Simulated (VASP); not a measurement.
A run of VASP 6.6.1:

INCAR

```
ALGO = Normal
DIPOL = 0.5 0.5 0.500
EDIFF = 1E-6
ENCUT = 520
GGA = PE
IDIPOL = 3
ISIF = 2
ISMEAR = 0
IVDW = 12
LASPH = T
LCHARG = F
LDIPOL = T
LREAL = F
LWAVE = F
NBANDS = 15
NELM = 100
PREC = Accurate
SIGMA = 0.01
```

KPOINTS

```
k-points
0
Gamma
  12 12 1
```

POSCAR

```
SiS2
1.0
    3.2165001747      0.0000000000      0.0000000000
   -1.6082500874      2.7855708626      0.0000000000
    0.0000000000      0.0000000000     32.0000000000
Si S
1 2
Direct
    0.0000000000      0.0000000000      0.5000000000
    0.3333333333      0.6666666667      0.5454643355
    0.3333333333      0.6666666667      0.4545356645
```

Potentials or basis: VASP PAW PBE potentials, release 64 (Si, S).

Command:

```sh
$ cat potpaw_PBE.64/Si/POTCAR potpaw_PBE.64/S/POTCAR > POTCAR
$ mpirun -np 1 vasp_std > vasp.out
```

Hardware: 1 thread of AMD EPYC 7R13 Processor (Zen 3), on a shared host.

Q: Estimate the wall time of this run.

A: Wall time 2.3 min on 1 thread of AMD EPYC 7R13 Processor (Zen 3), with other jobs on the host, peak memory 0.37 GiB. Counts: scf iterations 21, k points 19.
